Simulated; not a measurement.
# Pd interstitial in GdPd3

All numbers are calculated (PBE, collinear spin, no spin-orbit coupling; PAW set soft_2, 420 eV, k-mesh 4×4×4 shifted by half a step), not measured.

The relaxed host crystal (no gap at this level of theory):

```yaml
crystal:
  lattice:
    - [4.14732, 0.00000, 0.00000]
    - [0.00000, 4.14732, 0.00000]
    - [0.00000, 0.00000, 4.14732]
  atoms:
    - { symbol: Gd, position: [0.00000, 0.00000, 0.00000] }
    - { symbol: Pd, position: [0.00000, 0.50000, 0.50000] }
    - { symbol: Pd, position: [0.50000, 0.50000, 0.00000] }
    - { symbol: Pd, position: [0.50000, 0.00000, 0.50000] }
```

Supercell of 16 atoms, rows of the matrix [[-1,1,1],[1,-1,1],[1,1,-1]] times the cell vectors; Pd interstitial at (0.000, 0.000, 0.500) in fractions of the cell above. Atoms are relaxed at the host's cell, from a start shaken by 0.05 Å near the defect.

Nearest atoms to the added Pd: relaxed Pd 2.35 Å, Pd 2.50 Å, Gd 2.53 Å, Gd 2.53 Å, Pd 2.59 Å, Pd 2.87 Å, Pd 2.87 Å, Pd 3.00 Å.

The largest move of an atom from its ideal place is 1.2 Å, so the cell rearranged and didn't merely relax.

```csv
charge,moment of the cell (μB),gap of the cell on the mesh (eV)
0,28.31,0.00
```

At charge 0 the unpaired electrons sit on atoms with moments (μB): 4 Gd of 6.85.

No formation energy is given, since most atoms moved, by that rearrangement or by a distortion of the host itself.

Caveats: Gd without a U keeps its half-filled shell, but its 4f levels lie too near the Fermi level; open f or d shells may hold a state above the lowest; most atoms moved far, the host may distort by itself; small supercell, so energies and levels can be off by tenths of an eV; one random start near the defect, so other minima are possible.

The added Pd remains tightly crowded even after the lattice has rearranged. Its shortest Pd contact, 2.35 Å, is well below the spacing in Pd metal, and the two Gd contacts at 2.53 Å are also short for an intermetallic. The close-packed host has no void large enough for a Pd atom, and the nearly filled 4d shell adds repulsion at close range. These short distances therefore reflect compression more than unusually strong bonds. Together with the displacement of 1.2 Å, they suggest that the extra atom pushes a lattice Pd aside and shares its site, as in the split interstitials of close-packed metals, though the distances alone don't prove this.

The magnetism is essentially that of the host: each Gd carries 6.85 μB, as expected for a half-filled 4f shell, and the four moments are parallel. The small remainder of the cell's 28.31 μB probably comes from polarised conduction states, and needs no local moment on the interstitial. Without an antiparallel arrangement for comparison, the result doesn't establish the preferred magnetic order.

Wall times, where recorded: PBE single point (16 atoms), 16 s; PBE cell relaxation (4 atoms), 19 s; PBE relaxation (17 atoms), 26 min. They ran on 8 threads of Arm Neoverse V1. Launch command: `dft run input.yaml --threads 8 --pin off --max-ram 14336MiB --backend cpu --events-out ev --progress --plain --runs-dir out`. The times give a sense of scale, and aren't a controlled comparison. The machines were shared with other jobs. The program was a development build.
